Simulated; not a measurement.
This HfSc2N2 structure is the end of a relaxation. The cell was found from a structure generator's guess, not taken from experiment.

All numbers below come from DFT PBE, scalar-relativistic, plane waves, PAW. Cutoff 420 eV, Γ-centred mesh, Gaussian smearing, no spin polarisation.

```cif
data_structure
_symmetry_space_group_name_H-M 'P 1'
_symmetry_Int_Tables_number 1
_cell_length_a 7.5899
_cell_length_b 7.5899
_cell_length_c 7.5899
_cell_angle_alpha 60.000
_cell_angle_beta 60.000
_cell_angle_gamma 60.000
_cell_volume 309.16
loop_
_atom_site_label
_atom_site_type_symbol
_atom_site_fract_x
_atom_site_fract_y
_atom_site_fract_z
_atom_site_occupancy
Hf1 Hf 0.75000 0.75000 0.75000 1
Hf2 Hf 0.50000 0.50000 0.50000 1
Sc1 Sc 0.62500 0.62500 0.62500 1
Sc2 Sc 0.62500 0.62500 0.12500 1
Sc3 Sc 0.62500 0.12500 0.62500 1
Sc4 Sc 0.12500 0.62500 0.62500 1
N1 N 0.12500 0.12500 0.12500 1
N2 N 0.12500 0.12500 0.62500 1
N3 N 0.12500 0.62500 0.12500 1
N4 N 0.62500 0.12500 0.12500 1
```

The zero of energy is the elements' standard structures at the same level (N₂ as a molecule); no fitted shifts are applied.

(1) What space group does it have?

(2) How far does it lie from the elements in energy?

(3) Is it a metal?

## Answers

(1) Fd-3m (No. 227). Conventional cell: a = 10.734 Å. Around Hf lie 4 Sc at 2.32 Å; around Sc lie 2 Hf at 2.32 Å, 6 Sc at 3.79 Å and 6 N at 3.79 Å; N has 6 N at 3.79 Å and 6 Sc at 3.79 Å (long contacts).

(2) +4.01 eV/atom. It can't be a ground state, since the elements alone are lower.

(3) Yes, bands cross the Fermi level on the 6×6×6 mesh.

The last run used a 6×6×6 mesh for its 10-atom cell and Gaussian smearing of 0.10 eV. These runs have no spin–orbit coupling, which can matter for Hf. The cell is a metal run without spin; a magnetic state may lie lower. A structure relaxed within its symmetry needn't be a true minimum. Another cell of HfSc2N2 relaxed alike, in P-3m1, lies 4.73 eV/atom lower, so this cell isn't the stable form at this level.

Run times: 5 of the runs behind this (inputs of 5 to 10 atoms; 1 unconverged or failed) lasted 44 s to 2.3 min of wall time each (median 1.8 min), on one thread of Arm Neoverse V2. Among them: PBE single point (10 atoms), 44 s; PBE cell relaxation (3 runs, 5 to 10 atoms), 63 s to 2.3 min each. Launch command: `dft run input.yaml --threads 1 --pin off --max-ram 2560MiB --backend cpu --events-out ev --progress --plain --runs-dir out`. The times give a sense of scale, and aren't a controlled comparison. The hosts were shared, and the program was a development build.
